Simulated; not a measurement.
6 guesses for CdSi₂ and where they end

Theory: DFT PBE, scalar-relativistic, plane waves, PAW. Settings: cutoff 420 eV, Γ-centred meshes spaced at most about 0.3 Å⁻¹, and about 0.25 Å⁻¹ or finer for metals (2π included), Gaussian smearing. No spin polarisation in the final relaxations.

Each guess was relaxed in cell and atoms at zero pressure, within the symmetry of its start. Temperature and zero-point effects are left out. Coordination counts Si atoms around Cd (those within 1.25 times the shortest such distance or 1.15 times the sum of covalent radii; the shortest distance is added where it is long for a bond).

```csv
guess,made from,start group,V start (Å³/atom),end group,V end (Å³/atom),coordination at the end,gap on mesh (eV),E over the lowest end (meV/atom)
1,H2S type,Fm-3m,22.6,Fm-3m (fluorite),21.4,Cd 8,0,403
2,random cell,P6/mmm,21.0,P6/mmm,18.5,Cd 6,0,198
3,ScNi2 type,Fd-3m,18.9,Fd-3m (cubic Laves (C15)),18.1,Cd 12 from 3.1 Å,0,184
4,TcB2 type,P6_3/mmc,14.9,P6_3/mmc,21.2,Cd 8 from 3.0 Å,0,0
5,RhPb2 type,I4/mcm,15.5,?,?,?,?,?
6,SiPt2 type,I4/mmm,17.8,I4/mmm,19.9,Cd 8,0,83
```

Guess 5 as it starts:

```cif
data_structure
_symmetry_space_group_name_H-M 'I4/mcm'
_symmetry_Int_Tables_number 140
_cell_length_a 5.9611
_cell_length_b 5.9611
_cell_length_c 5.2459
_cell_angle_alpha 90.000
_cell_angle_beta 90.000
_cell_angle_gamma 90.000
_cell_volume 186.41
loop_
_atom_site_label
_atom_site_type_symbol
_atom_site_symmetry_multiplicity
_atom_site_Wyckoff_symbol
_atom_site_fract_x
_atom_site_fract_y
_atom_site_fract_z
_atom_site_occupancy
Cd1 Cd 4 a 0.00000 0.00000 0.25000 1
Si1 Si 8 h 0.15800 0.65800 0.00000 1
```

Task: Fill in the missing row: what does this guess relax into, and where does it rank?

Result: It ends in space group I4/mcm (No. 140), with a = 6.448 Å, c = 5.683 Å, 19.7 Å³/atom and no gap. It lies 0.37 eV/atom over the lowest end, above guess 2 and below guess 1. Counting Si atoms around Cd, this end has Cd 8 and the lowest (guess 4) has Cd 8 from 3.0 Å. This end holds Si–Si pairs (shortest 2.40 Å); the lowest (guess 4) holds Si–Si nets (shortest 2.37 Å).

```
Cd Si
1.0
    -3.22408    3.22408    2.84172
     3.22408   -3.22408    2.84172
     3.22408    3.22408   -2.84172
Cd Si
2 4
Direct
  0.25000 0.25000 0.00000
  0.75000 0.75000 0.00000
  0.63144 0.13144 0.76289
  0.13144 0.36856 0.50000
  0.36856 0.86856 0.23711
  0.86856 0.63144 0.50000
```

The zero of energy is the elements' standard structures at the same level; no fitted shifts are applied.

Task: Is the lowest end bound against the elements?

Result: No: its formation energy is +0.30 eV/atom. The separate elements lie lower, so it is unstable against them.

The k mesh leaves some 4 meV/atom of noise in the energy of each metallic cell. Cells relaxed within their symmetry can be saddle points. A lower structure may well exist outside this small set. Some structure types and database cells were kept out of the candidates from the start, so a known form may be missing.

Run times: 6 of the runs behind this (PBE cell relaxation; inputs of 3 to 6 atoms) took 7.9 s to 3.6 min of wall time each (median 47 s), on one thread of Arm Neoverse V2. Launch command: `dft run input.yaml --threads 1 --pin off --max-ram 2560MiB --backend cpu --events-out ev --progress --plain --runs-dir out`. The hosts were shared, so the times are rough. The program was a development build.
